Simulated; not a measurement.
input.yaml

```yaml
crystal:
  lattice:
    - [0.0, 2.4473900657, 2.4473900657]
    - [2.4473900657, 0.0, 2.4473900657]
    - [2.4473900657, 2.4473900657, 0.0]
  atoms:
    - { symbol: Mn, position: [0.125, 0.125, 0.125], spin: -2.264, spin_axis: [0, 0, 1] }
    - { symbol: Mn, position: [0.875, 0.875, 0.875], spin: 2.264, spin_axis: [0, 0, 1] }
hamiltonian:
  xc: r2scan
  pseudopotentials:
    kind: paw_fr
    paw:
      Mn: "pseudopotentials/Mn.paw"
basis:
  ecutwfc: 500
  fft_grid_basis: typed
kpoints:
  mp_grid: { grid: [11, 11, 11], shift: [0, 0, 0] }
magnetization:
  noncollinear: true
  spin_orbit: true
scf:
  occupations: { method: fermi_dirac, width: 0.05 }
output:
  write_density: true
  write_potential: true
  elf: true
  volumetric_format: npy
```

Terminal output

```
Engine: dft, x86_64-unknown-linux-gnu
Pseudopotentials: kind: paw_fr
Pseudopotential: Mn, paw_fr, valence charge 15, recommended cutoff 500 eV (meta_gga) 
Functional definition: r2SCAN
  parameter k0 = 0.174
  parameter k1 = 0.065
  parameter a1 = 4.9479
  exchange = r2scan_x(k0 = k0, k1 = k1, a1 = a1)
  correlation = r2scan_c
Crystal: 2 atoms, lattice volume = 29.318 Å³
Basis set: ecut = 500 eV, 725 PW (Γ), exchange–correlation on 108×108×108 points (64 copies of the dense FFT grid, shifted against one another)
Bands: 38, of which v1, the nominal top of the filled ones, is band 30 counted from 1 (29 counted from 0)
Symmetry: 8 space group operations + 8 with time reversal
Magnetic group: BNS 141.556 (UNI 1216), of the structure as read, at distance tolerance 3.1e-5 Å
k-points: 201 of 1331
Projection manifold: j_resolved (fully-relativistic pseudo-atomic orbitals)
Non-local potential: Mn, projectors of the file, l = 0: 3, l = 1: 4, l = 2: 6, l = 3: 2
PAW form: soft (Blöchl's): semilocal exchange-correlation on the pseudo side does not see the compensation charge
PAW frozen core: Mn, regenerated for the run's functional (the file was generated under x = pbe(κ = 0.804, μ = 0.2195149727645171), c = pbe(β = 0.06672455060314922))
PAW one-centre angular grid: Mn, 590 points (default); XC on 224 Gauss nodes
Initial density: superposition of atomic densities (chi_scale 0.1, normalization cell)
Starting moments: Σ|m| = 4.528 μB on 2 of 2 sites
Initial wavefunctions: pseudopotential atomic-orbital guess
Functional: x = r2scan, c = r2scan; τ floored in thin density (d = 2e-4 eV/Å³)
iter 1 solved again at ethr=2.01e-3 eV; its pass at ethr=3.10e-3 eV (dr2=6.04e-1 eV) is discarded
SCF iter   1: F=—  HF=-7802.060528 eV  |F-HF|=—  |Δ(HF+E_count)|=         —  Δρ=5.09e-2  dr2=6.01e-1  dr2_τ=4.07e-2  dr2_m=5.53e-2  ethr=2.01e-3  |M|=1.12e-15 ∫|m|=4.33e0 μB  |m|>n=0.0e0 m-floor=0.0e0 τ_xc=0.0e0  β_m=1.00  ⟨swp⟩=1.0  Hψ=47853  notcnv=0
spin=Noncollinear: Kerker preconditioning applied to the charge; magnetization (m_x, m_y, m_z) channels mix plain (no charge-response kernel on spin).
SCF iter   2: F=—  HF=-7802.342590 eV  |F-HF|=—  |Δ(HF+E_count)|=   2.82e-1  Δρ=4.08e-2  dr2=4.11e-1  dr2_τ=3.65e-3  dr2_m=2.41e-2  ethr=2.00e-3  |M|=2.11e-15 ∫|m|=4.57e0 μB  |m|>n=0.0e0 m-floor=0.0e0 τ_xc=3.0e-3  β_m=1.00  ⟨swp⟩=2.4  Hψ=12682  notcnv=0  κ⁻¹=1.0e0(r=1)
SCF iter   3: F=—  HF=-7802.410502 eV  |F-HF|=—  |Δ(HF+E_count)|=   6.79e-2  Δρ=1.33e-2  dr2=2.07e-2  dr2_τ=6.06e-4  dr2_m=2.89e-3  ethr=1.37e-3  |M|=2.82e-15 ∫|m|=4.65e0 μB  |m|>n=0.0e0 m-floor=0.0e0 τ_xc=3.1e-3  β_m=1.00  ⟨swp⟩=2.2  Hψ=12180  notcnv=0  κ⁻¹=6.9e-3(r=2)
...
SCF iter  19: F=—  HF=-7802.611397 eV  |F-HF|=—  |Δ(HF+E_count)|=   6.14e-7  Δρ=3.43e-5  dr2=1.03e-8  dr2_τ=1.16e-9  dr2_m=7.90e-8  ethr=4.95e-11  |M|=1.40e-15 ∫|m|=5.12e0 μB  |m|>n=0.0e0 m-floor=0.0e0 τ_xc=2.6e-3  β_m=0.30  ⟨swp⟩=4.0  Hψ=25316  notcnv=0  κ⁻¹=1.9e-6(r=8)
SCF iter  20: F=—  HF=-7802.611398 eV  |F-HF|=—  |Δ(HF+E_count)|=   7.17e-7  Δρ=2.21e-5  dr2=1.17e-9  dr2_τ=4.69e-10  dr2_m=3.27e-8  ethr=3.43e-11  |M|=3.01e-15 ∫|m|=5.12e0 μB  |m|>n=0.0e0 m-floor=0.0e0 τ_xc=2.6e-3  β_m=0.30  ⟨swp⟩=5.6  Hψ=31151  notcnv=0  κ⁻¹=2.0e-7(r=8)
SCF iter  21: F=-7802.611398 eV  HF=-7802.611398 eV  |F-HF|=5.10e-9  |Δ(HF+E_count)|=   3.22e-7  Δρ=7.58e-6  dr2=3.92e-10  dr2_τ=5.12e-11  dr2_m=3.86e-9  ethr=3.91e-12  |M|=2.37e-15 ∫|m|=5.12e0 μB  |m|>n=0.0e0 m-floor=0.0e0 τ_xc=2.6e-3  ⟨swp⟩=5.0  Hψ=30888  notcnv=0
SCF 1 converged in 21 iterations: F = -7802.611398 eV  dr2 = 3.92e-10
SCF converged after 21 iterations
Stability not checked: this state was not tested for a lower state beside it, because the mixer in use, unlike msr1, does not test its closes by its own steps (another_mixer; see scf.mixing.algorithm and scf.lower_state_search)
Magnetization: |M| = 0.0000 μB,  M = (-0.0000, -0.0000, -0.0000) μB
Absolute magnetization: 5.1165 μB (∫|m|, with the PAW one-centre terms)
  site 0: m = (-0.0000, -0.0000, -2.2606) μB, |m| = 2.2606 μB  (R = 0.87 Å)
  site 1: m = (+0.0000, +0.0000, +2.2606) μB, |m| = 2.2606 μB  (R = 0.87 Å)
Free energy (F): -7802.611398 eV
Harris-Foulkes:  -7802.611398 eV  (|F-HF|=5.10e-9)
Internal energy: -7802.608495 eV  (E = F + TS)
E sigma→0 (E₀):  -7802.609947 eV
Entropy (-TS):   -0.002904 eV (-1.452 meV/atom)
Fermi energy:    14.497504 eV
--- Per-component energies (eV) ---
  E_band       = -539.995742
  E_kinetic    = 617.977927
  E_local      = -4295.599639  (includes V_loc(G=0)·N_el)
  E_nonlocal   = 490.697579
  E_hartree    = 1791.749616
  E_xc         = -220.751098
  E_vxc        = -326.127622  (∫ρ·V_xc dr)
  E_paw        = -2620.523493  (= ΣΔE_a)
  E_vpaw       = -633.444878  (= ΣTr[D̂ρ^β])
  E_aug_tail   = -0.000009  (compensation charges beyond the density's cutoff)
  E_vtau       = 23.000175  (kinetic-family band-sum trace: ∫τ·v_τ [+ j·A + Jᵃ·Aᵃ] dr)
  E_ewald      = -3565.593449
  E_core_change = -0.565930  (= ΣΔE_core)
  E_smearing   = -0.002904  (= −TS)
  E_closure    = 0.000000  (closes the sum)
  Σ components = -7802.611398   (vs F -7802.611398, Δ=0.00e0)
--- Band table (eV; the first three rows and the last of 201) ---
  k-point 0: bands = ["-69.7570", "-69.7570", "-66.2919", "-66.2919", "-37.8528", "-37.8528", "-37.3882", "-37.3882", "-36.9029", "-36.9029", "-34.1831", "-34.1831", "-33.6946", "-33.6946", "-33.4083", "-33.4083", "6.9336", "6.9336", "10.8917", "10.8917", "10.8949", "10.8949", "11.1302", "11.1302", "11.1393", "11.1393", "11.1590", "11.1590", "14.6028", "14.6028", "14.6038", "14.6038", "14.6274", "14.6274", "16.7915", "16.7915", "16.7917", "16.7917"]
  k-point 1: bands = ["-69.7556", "-69.7556", "-66.2935", "-66.2935", "-37.8521", "-37.8521", "-37.3922", "-37.3922", "-36.9044", "-36.9044", "-34.1788", "-34.1788", "-33.6964", "-33.6964", "-33.4072", "-33.4072", "7.1148", "7.1148", "10.7909", "10.7909", "10.8099", "10.8099", "11.1409", "11.1409", "11.2514", "11.2514", "11.2787", "11.2787", "14.4872", "14.4872", "14.6231", "14.6231", "14.6408", "14.6408", "16.7714", "16.7714", "16.7765", "16.7765"]
  k-point 2: bands = ["-69.7518", "-69.7518", "-66.2977", "-66.2977", "-37.8502", "-37.8502", "-37.4030", "-37.4030", "-36.9085", "-36.9085", "-34.1669", "-34.1669", "-33.7017", "-33.7017", "-33.4042", "-33.4042", "7.6402", "7.6402", "10.6972", "10.6972", "10.7185", "10.7185", "11.1558", "11.1558", "11.4035", "11.4035", "11.4351", "11.4351", "14.1440", "14.1440", "14.6982", "14.6982", "14.7181", "14.7181", "16.7176", "16.7176", "16.7269", "16.7269"]
  k-point 200: bands = ["-69.7333", "-69.7333", "-66.3179", "-66.3179", "-37.7883", "-37.7883", "-37.4899", "-37.4899", "-36.9650", "-36.9650", "-34.0728", "-34.0728", "-33.6699", "-33.6699", "-33.4636", "-33.4636", "9.9024", "9.9024", "10.0604", "10.0604", "11.3016", "11.3016", "11.6078", "11.6078", "11.7913", "11.7913", "13.1086", "13.1086", "13.6222", "13.6222", "14.6730", "14.6730", "16.3061", "16.3061", "16.7078", "16.7078", "17.3850", "17.3850"]
```

Command:

```sh
dft run input.yaml --threads 1 --pin off --max-ram 3584MiB --backend cpu --events-out ev --progress --plain --runs-dir out
```

On 1 thread of Intel(R) Xeon(R) Platinum 8259CL CPU @ 2.50GHz (Skylake/Cascade Lake) (shared host) this took about 450 s of wall time and 450 s of CPU time.
